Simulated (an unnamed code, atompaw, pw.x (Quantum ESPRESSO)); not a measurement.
## Equation-of-state test of one PAW (atompaw) potential (gadolinium (Gd))

atompaw 4.2.0.5 input, output lines left out:

```
Gd 64
GGA-PBESOL scalarrelativistic loggrid 2001 logderivrange -6 5 276
6 6 5 4 0 0
6 1 0
5 2 1
4 3 7
0 0 0
c
c
c
c
v
v
c
c
c
v
v
c
c
v
v
3
2.95 2.25 2.50 2.60
n
n
y
3.5
n
y
2.05
n
bloechl gaussian
4 0 troulliermartins
```

Crystal test: fcc Gd in pw.x 7.5, no spin, 12³ k-points, Fermi–Dirac smearing 0.01 Ry, cutoffs 50/500 Ry. The reference is all-electron LAPW (unnamed code) with the same functional, mesh and smearing; V0 and B0 come from Birch–Murnaghan fits to the pressures at five volumes. Errors are pseudo minus all-electron; Δ is the rms difference of the E(V) curves that follow from these fits, minima aligned, over ±6 % about the mean V0. Mesh and smearing are coarse, so the numbers serve the comparison and aren't converged zero-temperature values; the lattice is a test structure that the element need not adopt. Spin polarisation and strong correlation are left out, which matters for this element.

```json
{"V (Å³/atom)": "25.382", "P all-electron (GPa)": "0.86", "P pseudo (GPa)": "1.11"}
{"V (Å³/atom)": "26.050", "P all-electron (GPa)": "0.38", "P pseudo (GPa)": "0.54"}
{"V (Å³/atom)": "26.718", "P all-electron (GPa)": "-0.05", "P pseudo (GPa)": "0.02"}
{"V (Å³/atom)": "27.386", "P all-electron (GPa)": "-0.45", "P pseudo (GPa)": "-0.40"}
{"V (Å³/atom)": "28.054", "P all-electron (GPa)": "-0.81", "P pseudo (GPa)": "-0.83"}
```

All-electron: a0 = 4.740 Å (V0 = 26.63 Å³/atom), B0 = 16.8 GPa.

Pseudopotential: mean pressure error (GPa): +0.10; a0 (Å): 4.748; a0 error (%): +0.16; B0 error (%): +13.4; Δ (meV/atom): 0.7. This is a poor potential for the solid.

Q: At the middle volume, how do free energy and pressure move when the wave cutoff is lowered (ecutrho held at 500 Ry)?

A:

| cutoff (Ry) | shift of F (meV/atom) | shift of P (GPa) |
| --- | --- | --- |
| 22 | +727.9 | -15.25 |
| 30 | +97.4 | -3.08 |
| 40 | +5.1 | -0.23 |

Input at the middle volume:

```
&control
  calculation='scf', prefix='x', pseudo_dir='./', outdir='./tmp', tstress=.true., disk_io='none'
/
&system
  ibrav=0, nat=1, ntyp=1, ecutwfc=50, ecutrho=500, nbnd=17,
  occupations='smearing', smearing='fd', degauss=0.01
/
&electrons
  conv_thr=1e-09, mixing_beta=0.4, electron_maxstep=70
/
ATOMIC_SPECIES
Gd 1.0 Gd.UPF
CELL_PARAMETERS angstrom
  0.00000000 2.37278279 2.37278279
  2.37278279 0.00000000 2.37278279
  2.37278279 2.37278279 0.00000000
ATOMIC_POSITIONS crystal
Gd 0.0000 0.0000 0.0000
K_POINTS automatic
12 12 12 0 0 0
```

```bash
pw.x < Gd.scf.in > Gd.scf.out
```

Lines of the output:

```
Message from routine setup:
     using ibrav=0 with symmetry is DISCOURAGED, use correct ibrav instead
     lattice parameter (alat)  =       6.3412  a.u.
     unit-cell volume          =     180.3020 (a.u.)^3
     number of electrons       =        18.00
     number of Kohn-Sham states=           17
     kinetic-energy cutoff     =      50.0000  Ry
     charge density cutoff     =     500.0000  Ry
     scf convergence threshold =      1.0E-09
     Exchange-correlation= SLA PW PSX PSC
     number of k points=    72  Fermi-Dirac smearing, width (Ry)=  0.0100
     iteration #  1     ecut=    50.00 Ry     beta= 0.40
     total energy              =    -675.75228066 Ry
     estimated scf accuracy    <       0.18321195 Ry
     iteration #  2     ecut=    50.00 Ry     beta= 0.40
     total energy              =    -675.48460553 Ry
     estimated scf accuracy    <       4.46579721 Ry
     iteration #  3     ecut=    50.00 Ry     beta= 0.40
     total energy              =    -675.87867677 Ry
     estimated scf accuracy    <       0.09416274 Ry
     iteration #  4     ecut=    50.00 Ry     beta= 0.40
     total energy              =    -675.85072846 Ry
     estimated scf accuracy    <       0.40091919 Ry
     iteration #  5     ecut=    50.00 Ry     beta= 0.40
     total energy              =    -675.86333462 Ry
     estimated scf accuracy    <       0.02569973 Ry
     iteration #  6     ecut=    50.00 Ry     beta= 0.40
     total energy              =    -675.86378307 Ry
     estimated scf accuracy    <       0.00894790 Ry
     iteration #  7     ecut=    50.00 Ry     beta= 0.40
     total energy              =    -675.86328964 Ry
     estimated scf accuracy    <       0.00736456 Ry
     iteration #  8     ecut=    50.00 Ry     beta= 0.40
     total energy              =    -675.86347927 Ry
     estimated scf accuracy    <       0.00040153 Ry
     [... 3 iterations left out ...]
     iteration # 12     ecut=    50.00 Ry     beta= 0.40
     total energy              =    -675.86344971 Ry
     estimated scf accuracy    <       0.00015648 Ry
     iteration # 13     ecut=    50.00 Ry     beta= 0.40
     total energy              =    -675.86346111 Ry
     estimated scf accuracy    <       0.00000829 Ry
     iteration # 14     ecut=    50.00 Ry     beta= 0.40
     total energy              =    -675.86346131 Ry
     estimated scf accuracy    <       0.00000029 Ry
     iteration # 15     ecut=    50.00 Ry     beta= 0.40
     total energy              =    -675.86346136 Ry
     estimated scf accuracy    <       0.00000005 Ry
     iteration # 16     ecut=    50.00 Ry     beta= 0.40
     total energy              =    -675.86346137 Ry
     estimated scf accuracy    <          9.7E-09 Ry
     iteration # 17     ecut=    50.00 Ry     beta= 0.40
     total energy              =    -675.86346137 Ry
     estimated scf accuracy    <       0.00000017 Ry
     iteration # 18     ecut=    50.00 Ry     beta= 0.40
     total energy              =    -675.86346136 Ry
     estimated scf accuracy    <       0.00000011 Ry
     iteration # 19     ecut=    50.00 Ry     beta= 0.40
     the Fermi energy is    15.0684 ev
!    total energy              =    -675.86346136 Ry
     estimated scf accuracy    <          1.9E-10 Ry
     smearing contrib. (-TS)   =      -0.07948309 Ry
     convergence has been achieved in  19 iterations
          total   stress  (Ry/bohr**3)                   (kbar)     P=        0.20
     Message from routine punch:
     Nothing written, as per user request (disk_io='none')
```

The run at the middle volume (72 k-points, 19 iterations) took about 50 s on one core of a shared host (Intel(R) Xeon(R) 6975P-C, 192 threads, 756 GiB, load 85).
